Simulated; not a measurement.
Level of theory: DFT PBE, scalar-relativistic, plane waves, PAW. All cells share a 420 eV cutoff and Γ-centred k meshes spaced at most about 0.3 Å⁻¹ (about 0.25 or finer for metals, 2π included). No spin polarisation.

Temperature and zero-point effects are left out.

Two forms of CsBe2Se4 were relaxed alike.

A.

```
Cs Be Se
1.0
    -2.78227    3.53550    6.47250
     2.78227   -3.53550    6.47250
     2.78227    3.53550   -6.47250
Cs Be Se
1 2 4
Direct
  0.50000 0.00000 0.50000
  0.76440 0.26440 0.50000
  0.23560 0.73560 0.50000
  0.50000 0.50000 0.50000
  0.00000 0.00000 0.50000
  0.00000 0.50000 0.00000
  0.50000 0.00000 0.00000
```

B.

```
Cs Be Se
1.0
     5.60388    0.00000    0.00000
    -2.80194    4.85310    0.00000
     0.00000    0.00000    8.37925
Cs Be Se
1 2 4
Direct
  0.00000 0.00000 0.00000
  0.33333 0.66667 0.50000
  0.66667 0.33333 0.50000
  0.33333 0.66667 0.25956
  0.66667 0.33333 0.25956
  0.66667 0.33333 0.74044
  0.33333 0.66667 0.74044
```

Question: Which would you expect to be lower, and how large is the difference?

Answer: A is lower, by 56 meV/atom. A has space group Immm (No. 71), 36.4 Å³/atom and no gap on its mesh; B has space group P6/mmm (No. 191), 32.6 Å³/atom and no gap. Counting Se atoms around Be and Cs (those within 1.25 times the shortest such distance or 1.15 times the sum of covalent radii), A has Cs 8, Be 4 and B has Cs 12, Be 2. The lower one is the more open, so pressure narrows the difference. Both come from invented guesses.

In Immm, P6/mmm an odd number of electrons in the primitive cell allows no gap without spin; a larger cell or a magnetic state could open one. A magnetic state wasn't ruled out in cells without spin, among them Immm, P6/mmm. Cells relaxed within their symmetry can be saddle points.
